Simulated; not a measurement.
Computed with DFT PBE, scalar-relativistic, plane waves, PAW. Settings: cutoff 420 eV, Γ-centred meshes spaced at most about 0.3 Å⁻¹, and about 0.25 Å⁻¹ or finer for metals (2π included), Gaussian smearing. No spin polarisation in the final relaxations.

These are static total energies at zero pressure.

Two relaxed structures of AsPt:

A.

```
CELL_PARAMETERS angstrom
3.22212 0.00000 0.00000
0.00000 3.22212 0.00000
0.00000 0.00000 3.22212
ATOMIC_POSITIONS crystal
As 0.00000 0.00000 0.00000
Pt 0.50000 0.50000 0.50000
```

B.

```
CELL_PARAMETERS angstrom
0.00000 2.81253 2.81253
2.81253 0.00000 2.81253
2.81253 2.81253 0.00000
ATOMIC_POSITIONS crystal
As 0.00000 0.00000 0.00000
Pt 0.75000 0.75000 0.75000
```

**Question.** Which is lower in energy, and by how much?

**Answer.** B is lower, by 131 meV/atom. A has the caesium chloride type, space group Pm-3m (No. 221), 16.7 Å³/atom and no gap on its mesh; B has the zinc blende type, space group F-43m (No. 216), 22.2 Å³/atom and no gap. Counting As atoms around Pt (those within 1.25 times the shortest such distance or 1.15 times the sum of covalent radii, 1.27 where that leaves under three), A has Pt 8 and B has Pt 4. The lower one is the more open, so pressure narrows the difference. In A, around As lie 8 Pt at 2.79 Å and 6 As at 3.22 Å; around Pt lie 8 As at 2.79 Å and 6 Pt at 3.22 Å. In B, As has 4 Pt at 2.44 Å; Pt has 4 As at 2.44 Å. Both come from invented guesses.

Spin–orbit coupling, which can matter for Pt, is left out. A magnetic state wasn't ruled out in cells without spin, among them Pm-3m, F-43m. Cells relaxed within their symmetry can be saddle points.

Run times: of two of the runs behind this (PBE cell relaxation; inputs of 2 atoms), the shorter took 66 s of wall time and the longer 2.4 min, on one thread of Arm Neoverse N1. Launch command: `dft run input.yaml --threads 1 --pin off --max-ram 2560MiB --backend cpu --events-out ev --progress --plain --runs-dir out`. The hosts were shared, so the times are rough. The program was a development build.
